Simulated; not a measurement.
**Sb started on a Si site next to H started in the widest void in α-quartz SiO2, 73 atoms, charge +1**

All numbers come from an electronic-structure code (PAW, plane waves, no spin–orbit coupling) at the single k point (¼, ¼, ¼) without its symmetry partners. The atoms were relaxed with PBEsol in a fixed cell; other functionals are single points on those atoms unless said otherwise. The valence top and gap of the host come from its small cell on a dense mesh, with the band extrema sought between the mesh points, lined up by the mean potential, PBEsol gap 5.72 eV, HSE06 gap 7.67 eV. The charge correction uses an assumed dielectric constant of 4.5.

Cell: a = 9.902 Å, b = 9.902 Å, c = 10.886 Å, α = 90.00°, β = 90.00°, γ = 120.00°.

Nearest atoms after relaxation, from the placed atom (for vacancies from the middle of the vacant sites): O at 1.93 Å, O at 1.93 Å, O at 1.97 Å, O at 2.00 Å, Si at 3.14 Å, Si at 3.17 Å, Si at 3.26 Å, Si at 3.27 Å.

Chemical potentials μ are those of reference phases of the elements at zero temperature by the same functional (the usual solids, diamond for C, grey Sn, and the molecules H2, N2, O2, F2, Cl2, Br2 and S8).

```
functional  E(defect) − E(host) − Σ nμ + q·E_VBM (eV)  monopole (eV)  alignment (eV)  formation energy at E_F = VBM (eV)  moment (μB)               wall time, shared host
    PBEsol                                       4.18           0.47            0.11                                4.76          1.0  4.7 min on NVIDIA H100 (relaxation)
```

Question: Estimate the formation energy and moment that HSE06 gives on these atoms.

Answer: 4.31 eV at E_F = VBM (3.72 eV before the monopole term 0.47 eV and the alignment 0.12 eV), moment 1.0 μB.

HSE06 one-electron levels near the gap (the ten most localised at most), from the host's valence top, not corrected for the charge's images:

```tsv
level (eV)	spin	filling	atoms sharing it	element of the atom with most weight
-0.19	up	1.00	21.2	O
0.07	up	1.00	19.2	O
0.12	down	1.00	18.9	O
0.15	down	1.00	27.1	spread
0.19	down	1.00	26.4	spread
0.20	up	1.00	18.3	O
0.21	down	1.00	22.8	spread
2.47	up	1.00	4.4	Sb
4.69	down	0.00	4.4	Sb
7.77	up	0.00	4.4	Sb
```

All elements are taken at their own reference at once; growth conditions shift these energies, within the limits that competing phases set.

One k point and a cell of this size can leave errors of several tenths of an eV in such numbers.
